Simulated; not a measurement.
All numbers below come from an electronic-structure code, DFT PBE, scalar-relativistic, plane waves, PAW. Settings: cutoff 420 eV, Γ-centred meshes spaced at most about 0.3 Å⁻¹, and about 0.25 Å⁻¹ or finer for metals (2π included), Gaussian smearing. No spin polarisation.

These are static total energies at zero pressure.

Problem. Order these relaxed structures of Bi₃SbO₃ by energy, lowest first, with the energy over the lowest of them.
A.

```
CELL_PARAMETERS angstrom
5.21815 3.01270 3.27227
-5.21815 3.01270 3.27227
0.00000 -6.02541 3.27227
ATOMIC_POSITIONS crystal
Sb 0.99747 0.99747 0.99747
Sb 0.49747 0.49747 0.49747
Bi 0.15710 0.56855 0.09241
Bi 0.56855 0.09241 0.15710
Bi 0.09241 0.15710 0.56855
Bi 0.06855 0.65711 0.59241
Bi 0.65711 0.59241 0.06855
Bi 0.59241 0.06855 0.65711
O 0.92542 0.16922 0.22983
O 0.16922 0.22983 0.92542
O 0.22983 0.92542 0.16922
O 0.66922 0.42542 0.72982
O 0.42542 0.72982 0.66922
O 0.72982 0.66922 0.42542
```

B.

```
CELL_PARAMETERS angstrom
7.11310 0.00000 0.00000
-2.68364 6.68140 0.00000
-0.67954 -0.84052 7.13495
ATOMIC_POSITIONS crystal
Sb 0.98396 0.97669 0.00835
Sb 0.51098 0.49542 0.44296
Bi 0.43129 0.88024 0.84901
Bi 0.91226 0.41489 0.86508
Bi 0.82679 0.00086 0.44068
Bi 0.36364 0.93956 0.42956
Bi 0.45878 0.32406 0.90764
Bi 0.93180 0.43487 0.30130
O 0.78714 0.01952 0.81407
O 0.77189 0.82208 0.15700
O 0.04523 0.75769 0.87409
O 0.54714 0.32834 0.22950
O 0.28731 0.57146 0.33663
O 0.36177 0.25433 0.56412
```

C.

```
CELL_PARAMETERS angstrom
3.52240 2.03366 3.45256
-3.52240 2.03366 3.45256
0.00000 -4.06732 3.45256
ATOMIC_POSITIONS crystal
Sb 0.00000 0.00000 0.00000
Bi 0.50000 0.50000 0.00000
Bi 0.00000 0.50000 0.50000
Bi 0.50000 0.00000 0.50000
O 0.78389 0.78389 0.78389
O 0.21611 0.21611 0.21611
O 0.50000 0.50000 0.50000
```

Solution. B (0 meV/atom), A (47 meV/atom), C (185 meV/atom). Forms: B P1; A R3c; C R-3m. Counting O atoms around Bi and Sb (those within 1.25 times the shortest such distance or 1.15 times the sum of covalent radii; a plus sign parts nearer from farther groups; a slash parts the counts of unlike sites): B has Bi 1+1/2, Sb 3; A has Bi 2, Sb 3; C has Bi 2+2, Sb 2. Origin: A and C, invented; B, invented, then shaken at random and relaxed again. The lowest form computed isn't among them: it has space group Pm (No. 6), 21.9 Å³/atom and lies 11 meV/atom below the best shown.

Spin–orbit coupling, which can matter for Bi and Sb, is left out. Cells relaxed within their symmetry can be saddle points. Some types were kept out of the candidates beforehand, so the set may lack a known form.
